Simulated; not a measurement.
The elements of this relaxed trial crystal are hidden behind letters.

```
lattice vectors (Å)
   2.8787    0.0000    0.0000
  -1.4394    2.4930    0.0000
   0.0000    0.0000    8.4728
fractional positions
X 0.3333 0.6667 0.5000
Z 0.3333 0.6667 0.1695
Z 0.3333 0.6667 0.8305
Q 0.0000 0.0000 0.0000
Q 0.0000 0.0000 0.3295
Q 0.0000 0.0000 0.6705
```

All numbers below come from DFT PBE, scalar-relativistic, plane waves, PAW. Settings of the last relaxation (6-atom cell): 420 eV, 18×18×6 k points, Gaussian smearing of 0.10 eV, no spin polarisation.

- Space group: P-6m2 (No. 187)
- Conventional cell: a = 2.879 Å, c = 8.473 Å
- Volume per atom: 10.13 Å³
- Density: 12.50 g/cm³
- Energy over the elements: −0.68 eV/atom
- Gap on the 18×18×6 mesh of the 6-atom cell: 0 eV (a metal)

Energies are uncorrected and count from the elements' standard states at the same level.

Problem. X is a d-block element of period 4, Z is a d-block element of period 6 and Q is a p-block element of period 2. Which elements are they?

Solution. X = Ti, Z = W, Q = N, so the formula is TiW2N3. Density times volume gives a mean mass of 12.50 × 10.13/1.6605 = 76.3 u per atom, and this set has 76.3 u. Ti is surrounded by 6 N at 2.20 Å, 2 W at 2.80 Å and 6 Ti at 2.88 Å; around W lie 6 N at 2.14–2.20 Å, 1 Ti at 2.80 Å and 7 W at 2.87–2.88 Å; around N on a site of symmetry -6m2 lie 6 W at 2.20 Å; 1 more site not described. Other sets within the hints have nearly the same mass, so mass alone doesn't settle it; this one was computed.

Spin–orbit coupling, which can matter for W, is left out. Symmetry constrained the relaxation, so the result can be a saddle point. Another cell of TiW2N3 relaxed alike, in P-62m, lies 61 meV/atom lower, so this cell isn't the stable form at this level.

Wall-clock times with 6 atoms in the input, where recorded: PBE single point, 13 s; PBE cell relaxation (3 runs), 49 s to 3.2 min each. They ran on one thread of Arm Neoverse V2. Launch command: `dft run input.yaml --threads 1 --pin off --max-ram 2560MiB --backend cpu --events-out ev --progress --plain --runs-dir out`. This isn't a like-for-like benchmark. The hosts were shared, so the times are rough. The program was a development build.
